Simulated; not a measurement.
## Calculated field gradients at the nuclei for SnO under strain

The cell is an entry of the Crystallography Open Database (COD), relaxed with PBE at fixed cell and then changed (z compressed by 3 %, ions relaxed).

```
Sn O
1.0
     2.50000   -2.86000    0.00000
     2.50000    2.86000    0.00000
     0.00000    0.00000   10.78640
Sn O
4 4
Direct
  0.00001 0.99999 0.98890
  0.99999 0.00001 0.48890
  0.49987 0.50013 0.26810
  0.50013 0.49987 0.76810
  0.99999 0.49997 0.37850
  0.00001 0.50003 0.87850
  0.50003 0.00001 0.37850
  0.49997 0.99999 0.87850
```

Atom numbers follow the list; atoms alike are taken as one site, whose name carries the number of the first.

Level of theory: DFT, PBE, plane waves and PAW, scalar-relativistic, 420 eV cutoff, Γ-centred 8×8×3 k-points, Fermi–Dirac smearing 0.02 eV.

Conventions: |V_zz| ≥ |V_yy| ≥ |V_xx|, η = (V_xx − V_yy)/V_zz, C_Q = eQV_zz/h. ν_Q = 3|C_Q|/[2I(2I − 1)].

O-17: I = 5/2, Q = -25.58 mb. Quadrupole moments are those of Pyykkö's year-2017 table.

```
site  atoms (order as listed)     first shell  C_Q (MHz)     η  ν_Q (MHz)
   O               5, 6, 7, 8  4 Sn at 2.24 Å       3.09  0.43      0.464
```

Sn has no stable isotope with a ground-state quadrupole moment in the table, so these sites are left out.

Without spin–orbit coupling (the program notes it for Sn) the gradients can shift by some per cent, and by up to a factor of two, as the program warns. With a gap of 0.4 eV on this mesh, the gradients can still move by some per cent as the k-mesh gets denser. The database positions were far from equilibrium, so the relaxed structure may not be the compound's real one.

Cost: the run behind this (8 atoms in its input) took 52 s of wall time on one thread of Intel Xeon 6975P-C (Granite Rapids), with a peak memory of 0.59 GiB. Launch command: `dft run input.yaml --threads 1 --pin off --max-ram 3072MiB --backend cpu --events-out ev --progress --plain --runs-dir out`. The host was shared with other jobs. The program was a development build.
